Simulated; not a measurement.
Method: DFT PBE, scalar-relativistic, plane waves, PAW. All cells share a 420 eV cutoff and Γ-centred k meshes spaced at most about 0.3 Å⁻¹ (about 0.25 or finer for metals, 2π included). No spin polarisation in the final relaxations.

These are static total energies at zero pressure.

Compare these two cells of Ge5F, each relaxed at this level.

1.

```yaml
crystal:
  lattice:
    - [5.08507, 0.00000, 0.00000]
    - [-2.54254, 4.40380, 0.00000]
    - [0.00000, 0.00000, 4.77366]
  atoms:
    - { symbol: Ge, position: [0.66954, 0.00000, 0.50000] }
    - { symbol: Ge, position: [0.66667, 0.33333, 0.00000] }
    - { symbol: Ge, position: [0.33046, 0.33046, 0.50000] }
    - { symbol: Ge, position: [0.00000, 0.66954, 0.50000] }
    - { symbol: Ge, position: [0.33333, 0.66667, 0.00000] }
    - { symbol: F, position: [0.00000, 0.00000, 0.00000] }
```

2.

```yaml
crystal:
  lattice:
    - [5.18396, 0.00000, 0.00000]
    - [-2.59198, 4.48945, 0.00000]
    - [0.00000, 0.00000, 5.09249]
  atoms:
    - { symbol: Ge, position: [0.00000, 0.50000, 0.50000] }
    - { symbol: Ge, position: [0.33333, 0.66667, 0.00000] }
    - { symbol: Ge, position: [0.66667, 0.33333, 0.00000] }
    - { symbol: Ge, position: [0.50000, 0.00000, 0.50000] }
    - { symbol: Ge, position: [0.50000, 0.50000, 0.50000] }
    - { symbol: F, position: [0.00000, 0.00000, 0.00000] }
```

Problem. Which is lower in energy, and by how much?

Solution. Cell 1 is lower, by 110 meV/atom. Cell 1 has space group P-62m (No. 189), 17.8 Å³/atom and no gap on its mesh; cell 2 has space group P6/mmm (No. 191), 19.8 Å³/atom and no gap. Counting Ge atoms around F (those within 1.25 times the shortest such distance or 1.15 times the sum of covalent radii; a plus sign parts nearer from farther groups; the shortest distance is added where it is long for a bond), cell 1 has F 12 from 2.9 Å and cell 2 has F 6+12 from 3.0 Å. Cell 2 holds Ge–Ge nets (shortest 2.59 Å); in cell 1 the shortest Ge–Ge distance is 2.91 Å, near bonding range too. The denser one is the lower, and pressure would at first widen the difference. Both come from invented guesses. A third cell relaxed alike, in P6/mmm, lies 40 meV/atom below the lower of the two.

Cells relaxed within their symmetry can be saddle points.

Timing: 3 of the runs behind this (PBE cell relaxation; inputs of 6 atoms) took 2 to 2.8 min of wall time each, on one thread of Intel Xeon Platinum 8488C (Sapphire Rapids). Launch command: `dft run input.yaml --threads 1 --pin off --max-ram 2560MiB --backend cpu --events-out ev --progress --plain --runs-dir out`. The hosts were shared with other jobs. The program was a development build.
